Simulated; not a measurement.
The calculation used DFT PBE, scalar-relativistic, plane waves, PAW. Cutoff 420 eV, Γ-centred meshes of about 0.25 Å⁻¹ or finer for metals and 0.3 Å⁻¹ for insulators (2π included), Gaussian smearing. No spin polarisation.

All energies are static (0 K, no zero-point motion).

Two forms of Ba2SrP2 were relaxed alike.

A.

```yaml
crystal:
  lattice:
    - [5.11534, 0.00000, 0.00000]
    - [-2.55767, 4.43002, 0.00000]
    - [0.00000, 0.00000, 18.31588]
  atoms:
    - { symbol: Ba, position: [0.33333, 0.66667, 0.07861] }
    - { symbol: Ba, position: [0.66667, 0.33333, 0.57861] }
    - { symbol: Ba, position: [0.66667, 0.33333, 0.92139] }
    - { symbol: Ba, position: [0.33333, 0.66667, 0.42139] }
    - { symbol: Sr, position: [0.00000, 0.00000, 0.25000] }
    - { symbol: Sr, position: [0.00000, 0.00000, 0.75000] }
    - { symbol: P, position: [0.00000, 0.00000, 0.00000] }
    - { symbol: P, position: [0.00000, 0.00000, 0.50000] }
    - { symbol: P, position: [0.33333, 0.66667, 0.25000] }
    - { symbol: P, position: [0.66667, 0.33333, 0.75000] }
```

B.

```yaml
crystal:
  lattice:
    - [5.32253, 0.00000, 0.00000]
    - [-2.66126, 4.60945, 0.00000]
    - [0.00000, 0.00000, 7.00456]
  atoms:
    - { symbol: Ba, position: [0.33333, 0.66667, 0.69429] }
    - { symbol: Ba, position: [0.66667, 0.33333, 0.30571] }
    - { symbol: Sr, position: [0.00000, 0.00000, 0.00000] }
    - { symbol: P, position: [0.66667, 0.33333, 0.79386] }
    - { symbol: P, position: [0.33333, 0.66667, 0.20614] }
```

Question: Which form is favoured at zero pressure, and by what margin per atom?

Answer: B is lower, by 34 meV/atom. A has space group P6_3/mmc (No. 194), 41.5 Å³/atom and a gap of 0.82 eV on its mesh; B has space group P-3m1 (No. 164), 34.4 Å³/atom and a gap of 0.55 eV. Counting P atoms around Ba and Sr (those within 1.25 times the shortest such distance or 1.15 times the sum of covalent radii), A has Ba 4, Sr 3 and B has Ba 5, Sr 6. The denser one is the lower, and pressure would at first widen the difference. In A, around Ba lie 4 P at 3.14–3.29 Å, 3 Ba at 4.12 Å and 3 Sr at 4.31 Å; Sr has 3 P at 2.95 Å and 6 Ba at 4.31 Å; P on a site of symmetry -3m is surrounded by 6 Ba at 3.29 Å; 1 more site not described. In B, Ba has 3 P at 3.15 Å, 2 P at 3.42–3.59 Å, 3 Sr at 3.75 Å and 3 Ba at 4.11 Å; Sr is surrounded by 6 P at 3.40 Å and 6 Ba at 3.75 Å; P has 3 Ba at 3.15 Å, 3 Sr at 3.40 Å and 2 Ba at 3.42–3.59 Å. Both come from trial cells of a structure search, whose lowest cell (P3m1, 36.1 Å³/atom) lies 31 meV/atom below the lower of the two.

Kohn–Sham gaps at this level usually fall short of measured ones. With atoms moved at random, B (by 23 meV/atom) fell into a lower structure. A had no clear such test and can be a saddle point. Some candidate types were left out of the draw beforehand, so a known form may be missing.

Cost: 3 of the runs behind this (PBE cell relaxation; inputs of 5 to 10 atoms) took 16 to 43 s of wall time each, on one thread of AMD EPYC 9R45 (Zen 5). Launch command: `dft run input.yaml --threads 1 --pin off --max-ram 2560MiB --backend cpu --events-out ev --progress --plain --runs-dir out`. The hosts were shared, and the program was a development build.
